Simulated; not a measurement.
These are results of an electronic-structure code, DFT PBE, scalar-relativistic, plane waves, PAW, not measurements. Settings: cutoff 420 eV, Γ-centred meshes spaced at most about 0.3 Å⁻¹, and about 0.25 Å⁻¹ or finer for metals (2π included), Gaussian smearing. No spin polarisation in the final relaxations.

All energies are static (0 K, no zero-point motion).

Compare these two cells of InGe2O2, each relaxed at this level.

A. Space group P-3m1 (No. 164), trigonal, a = 3.618 Å, c = 8.549 Å. In is surrounded by 6 In at 3.62 Å, 6 Ge at 3.65 Å and 6 O at 4.14 Å; Ge is surrounded by 1 O at 1.98 Å, 3 O at 2.17 Å, 3 Ge at 3.30 Å, 6 Ge at 3.62 Å and 3 In at 3.65 Å; O has 1 Ge at 1.98 Å, 3 Ge at 2.17 Å, 3 O at 2.52 Å, 6 O at 3.62 Å, 9 Ge at 4.13–4.22 Å and 3 In at 4.14 Å.

B. Space group I4/mmm (No. 139), tetragonal, a = 4.401 Å, c = 10.204 Å. In has 2 O at 2.80 Å; around Ge lie 4 O at 2.21 Å; around O lie 4 Ge at 2.21 Å and 1 In at 2.80 Å.

Question: Which would you expect to be lower, and how large is the difference?

Answer: A is lower, by 0.33 eV/atom. A has space group P-3m1 (No. 164), 19.4 Å³/atom and no gap on its mesh; B has space group I4/mmm (No. 139), 19.8 Å³/atom and no gap. The shortest distance is 1.98 Å (Ge–O) in A and 2.21 Å (Ge–O) in B. Both come from invented guesses.

In P-3m1, I4/mmm an odd number of electrons in the primitive cell allows no gap without spin; a larger cell or a magnetic state could open one. Cells relaxed within their symmetry can be saddle points.

Of two of the runs behind this (PBE cell relaxation; inputs of 5 atoms), the shorter needed 3 min of wall time and the longer 7.4 min, on one thread of AMD EPYC (Zen 3). Launch command: `dft run input.yaml --threads 1 --pin off --max-ram 2560MiB --backend cpu --events-out ev --progress --plain --runs-dir out`. The hosts were shared, and the program was a development build.
